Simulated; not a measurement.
Theory: DFT PBE, scalar-relativistic, plane waves, PAW. All cells share a 420 eV cutoff and Γ-centred k meshes spaced about 0.3 Å⁻¹ or finer (0.25 for metals, 2π included). No spin polarisation.

Relaxed forms of Ge2TeO4:

Cell 1.

```cif
data_structure
_symmetry_space_group_name_H-M 'C2/m'
_symmetry_Int_Tables_number 12
_cell_length_a 14.8147
_cell_length_b 3.2717
_cell_length_c 4.8949
_cell_angle_alpha 90.000
_cell_angle_beta 104.000
_cell_angle_gamma 90.000
_cell_volume 230.21
loop_
_atom_site_label
_atom_site_type_symbol
_atom_site_symmetry_multiplicity
_atom_site_Wyckoff_symbol
_atom_site_fract_x
_atom_site_fract_y
_atom_site_fract_z
_atom_site_occupancy
Ge1 Ge 4 i 0.33600 0.00000 0.37810 1
Te1 Te 2 a 0.00000 0.00000 0.00000 1
O1 O 4 i 0.42183 0.00000 0.74537 1
O2 O 4 i 0.10636 0.00000 0.75195 1
```

Cell 2.

```cif
data_structure
_symmetry_space_group_name_H-M 'P-42m'
_symmetry_Int_Tables_number 111
_cell_length_a 4.1633
_cell_length_b 4.1633
_cell_length_c 9.9094
_cell_angle_alpha 90.000
_cell_angle_beta 90.000
_cell_angle_gamma 90.000
_cell_volume 171.76
loop_
_atom_site_label
_atom_site_type_symbol
_atom_site_symmetry_multiplicity
_atom_site_Wyckoff_symbol
_atom_site_fract_x
_atom_site_fract_y
_atom_site_fract_z
_atom_site_occupancy
Ge1 Ge 2 f 0.00000 0.50000 0.50000 1
Te1 Te 1 a 0.00000 0.00000 0.00000 1
O1 O 4 n 0.75002 0.75002 0.39828 1
```

Cell 3.

```cif
data_structure
_symmetry_space_group_name_H-M 'Pbam'
_symmetry_Int_Tables_number 55
_cell_length_a 7.5367
_cell_length_b 9.4436
_cell_length_c 3.2452
_cell_angle_alpha 90.000
_cell_angle_beta 90.000
_cell_angle_gamma 90.000
_cell_volume 230.97
loop_
_atom_site_label
_atom_site_type_symbol
_atom_site_symmetry_multiplicity
_atom_site_Wyckoff_symbol
_atom_site_fract_x
_atom_site_fract_y
_atom_site_fract_z
_atom_site_occupancy
Ge1 Ge 4 h 0.90997 0.33388 0.50000 1
Te1 Te 2 a 0.50000 0.50000 0.00000 1
O1 O 4 g 0.63711 0.70832 0.00000 1
O2 O 4 h 0.32777 0.58027 0.50000 1
```

Their energies and Kohn–Sham gaps, in order of energy:

```json
{"row": "a", "ΔE (meV/atom)": "0", "gap on mesh (eV)": "none"}
{"row": "b", "ΔE (meV/atom)": "29", "gap on mesh (eV)": "0.57"}
{"row": "c", "ΔE (meV/atom)": "77", "gap on mesh (eV)": "1.49"}
```

Question: Which row belongs to which cell?

Answer: Row a is cell 2, row b is cell 1, row c is cell 3. Counting O atoms around Ge and Te (those within 1.25 times the shortest such distance or 1.15 times the sum of covalent radii, 1.27 where that leaves under three; a plus sign parts nearer from farther groups; the shortest distance is added where it exceeds 1.18 times the sum of covalent radii): cell 1 (C2/m, 16.4 Å³/atom) has Ge 3, Te 6; cell 2 (P-42m, 24.5 Å³/atom) has Ge 4, Te 4+8 from 4.2 Å; cell 3 (Pbam, 16.5 Å³/atom) has Ge 3, Te 6.

Gaps are read on each cell's k mesh and can be smaller between its points; Kohn–Sham gaps at this level usually fall short of measured ones, and a small gap can close altogether. For metals, differences of a few meV/atom aren't resolved. Weakly bound directions are ill-defined at this level, which has no dispersion term (C2/m, P-42m), and this can change margins and order among such cells. These runs have no spin–orbit coupling, which can matter for Te. Te stands nearly free of neighbours here, and without spin polarisation the energy of such atoms comes out too high. Cell 2 has imaginary phonons (to 101i cm⁻¹), so it is a saddle point at this level. A kick in its own cell came back all the same. Other cells relaxed within their symmetry can be saddle points.

Wall time of the runs, where recorded: PBE cell relaxation (3 runs, 7 to 14 atoms), 34 s to 5.3 min each on one thread; PBE phonon run, 5.1 min on 3 threads. They ran on Intel Xeon 6975P-C (Granite Rapids). Launch command of the longest: `dft run input.yaml --threads 1 --pin off --max-ram 2560MiB --backend cpu --events-out ev --progress --plain --runs-dir out`. This isn't a like-for-like benchmark. The hosts were shared, so the times are rough. The program was a development build.
